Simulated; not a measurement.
This trial cell of Ga2GeO5 was written down by chemical analogy (Pmc2_1, No. 26). Its size is a guess.

```cif
data_structure
_symmetry_space_group_name_H-M 'Pmc2_1'
_symmetry_Int_Tables_number 26
_cell_length_a 3.0300
_cell_length_b 7.9200
_cell_length_c 8.0800
_cell_angle_alpha 90.000
_cell_angle_beta 90.000
_cell_angle_gamma 90.000
_cell_volume 193.90
loop_
_atom_site_label
_atom_site_type_symbol
_atom_site_symmetry_multiplicity
_atom_site_Wyckoff_symbol
_atom_site_fract_x
_atom_site_fract_y
_atom_site_fract_z
_atom_site_occupancy
Ga1 Ga 2 b 0.50000 0.60150 0.65930 1
Ga2 Ga 2 a 0.00000 0.25000 0.50000 1
Ge1 Ge 2 b 0.50000 0.89850 0.34070 1
O1 O 2 b 0.50000 0.75000 0.50000 1
O2 O 2 b 0.50000 0.10900 0.42180 1
O3 O 2 b 0.50000 0.39100 0.57820 1
O4 O 2 a 0.00000 0.62270 0.78140 1
O5 O 2 a 0.00000 0.87730 0.21860 1
```

These are results of DFT PBE, scalar-relativistic, plane waves, PAW, not measurements. Cutoff 420 eV, Gaussian smearing, Γ-centred meshes. Cell and atoms relax first on a coarse mesh, the cell is then made exact in the group found at 0.06 to 0.08 Å, and last on a converged mesh; the steps can't lower the symmetry of their start. No spin polarisation.

A guess keeps its type if space group and coordination stay and the shape of the cell changes little (axis ratios within about 15 %, angles within 6°); the volume may change.

**Question.** Will the relaxed cell still be of the starting type?

**Answer.** It keeps its type. The symmetry stays Pmc2_1 (No. 26). The volume per atom grows by 2.8 %, from 12.1 to 12.5 Å³. The shortest distance goes from 1.74 Å (Ga–O and Ge–O) to 1.71 Å (Ge–O). Counting neighbours within 15 % of an atom's shortest distance, the start has Ga 4/6, Ge 4, O 2/3 and the end Ga 4/6, Ge 4, O 2/3.

Energies over the elements count from the elements' standard structures at the same level (O₂ as a molecule), with no fitted energy shifts.

**Question.** At what energy does it end?

**Answer.** −1.702 eV/atom. Whether it is stable depends on the other phases of the system, which aren't compared here.

The last run used a 10×4×4 mesh (in the run's order of axes) for its 16-atom cell and Gaussian smearing of 0.02 eV. A later test with randomly moved atoms came back to the same energy, though modes that don't fit the test's cell weren't probed.

In counts of neighbours, a slash parts the counts of unlike sites.

Run times: of two of the runs behind this (PBE cell relaxation; inputs of 16 atoms), the shorter needed 5.1 min of wall time and the longer 18 min, on one thread of Intel Xeon at 2.5 GHz (Skylake/Cascade Lake). Launch command: `dft run input.yaml --threads 1 --pin off --max-ram 2560MiB --backend cpu --events-out ev --progress --plain --runs-dir out`. The hosts were shared with other jobs. The program was a development build.
